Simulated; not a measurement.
# Sn₃As under compression: one row to predict

It was reached by relaxing an invented guess, and it needn't be the stable form of this composition.

Computed with DFT PBE, scalar-relativistic, plane waves, PAW. Cutoff 420 eV, Γ-centred 12×12×12 mesh (4-atom cell), Gaussian smearing of 0.10 eV, no spin polarisation.

```cif
data_structure
_symmetry_space_group_name_H-M 'R-3m:H'
_symmetry_Int_Tables_number 166
_cell_length_a 4.0939
_cell_length_b 4.0939
_cell_length_c 22.4305
_cell_angle_alpha 90.000
_cell_angle_beta 90.000
_cell_angle_gamma 120.000
_cell_volume 325.58
loop_
_atom_site_label
_atom_site_type_symbol
_atom_site_symmetry_multiplicity
_atom_site_Wyckoff_symbol
_atom_site_fract_x
_atom_site_fract_y
_atom_site_fract_z
_atom_site_occupancy
Sn1 Sn 6 c 0.33333 0.66667 0.92523 1
Sn2 Sn 3 b 0.66667 0.33333 0.83333 1
As1 As 3 a 0.00000 0.00000 0.00000 1
```

The cell was set to several volumes, with shape and atoms relaxed at each where symmetry leaves them free. Pressure is positive in compression, and energies count from the lowest row. No row has a gap on its mesh.

```tsv
row	V (Å³/atom)	P (GPa)	ΔE (meV/atom)
1	23.876	8.74	78.3
2	24.690	?	?
3	25.503	3.61	17.1
4	26.317	1.64	3.9
5	27.131	-0.01	0.0
6	27.945	-1.38	3.7
7	28.759	-2.51	13.7
8	29.845	-3.71	34.8
```

**Question.** Find B = −V·ΔP/ΔV from rows 4 and 6 and from rows 1 and 3, and from the two its slope B′ and its value B0 at zero pressure.

**Answer.** Rows 4 and 6 give −(26.317 + 27.945)/2 × (-1.38 − (1.64))/(27.945 − 26.317) = 50.3 GPa at a mean pressure of 0.13 GPa. Rows 1 and 3 give −(23.876 + 25.503)/2 × (3.61 − (8.74))/(25.503 − 23.876) = 77.8 GPa at a mean pressure of 6.17 GPa. So B′ = (77.8 − 50.3)/(6.17 − (0.13)) = 4.55 and B0 = 50.3 − 4.55 × (0.13) = 49.7 GPa. A third-order Birch–Murnaghan fit to all the energies gives B0 = 49.7 GPa and B′ = 5.1.

**Question.** Estimate the pressure and energy of row 2.

**Answer.** From row 5, V0 = 27.131 × (1 + (-0.01)/49.7) = 27.126 Å³/atom. Murnaghan's form P = (B0/B′)·[(V0/V)^B′ − 1] gives (49.7/4.55) × [(27.126/24.690)^4.55 − 1] = 5.84 GPa; the computed pressure is 5.96 GPa, so the estimate is off by -0.12 GPa. The work of compression from row 3, with the mean of the two pressures, gives ΔE = 17.1 + (5.84 + 3.61)/2 × (25.503 − 24.690)/160.2 × 1000 = 41.1 meV/atom (1 eV/Å³ = 160.2 GPa); the computed value is 41.2 meV/atom.

An odd number of electrons in the primitive cell allows no gap without spin; a larger cell or a magnetic state could open one. The cell is a metal run without spin; a magnetic state may lie lower. All volumes keep the k mesh of the relaxed cell. A later test with randomly moved atoms came back to the same energy, though modes that don't fit the test's cell weren't probed.

Wall time of the runs with 4 atoms in the input, where recorded: PBE cell relaxation (2 runs), 69 s to 6.8 min each; PBE fixed-volume relaxation (7 runs), 4.6 to 6.4 min each. They ran on one thread of Intel Xeon at 2.5 GHz (Skylake/Cascade Lake). Launch command: `dft run input.yaml --threads 1 --pin off --max-ram 2560MiB --backend cpu --events-out ev --progress --plain --runs-dir out`. This isn't a like-for-like benchmark. The hosts were shared, and the program was a development build.
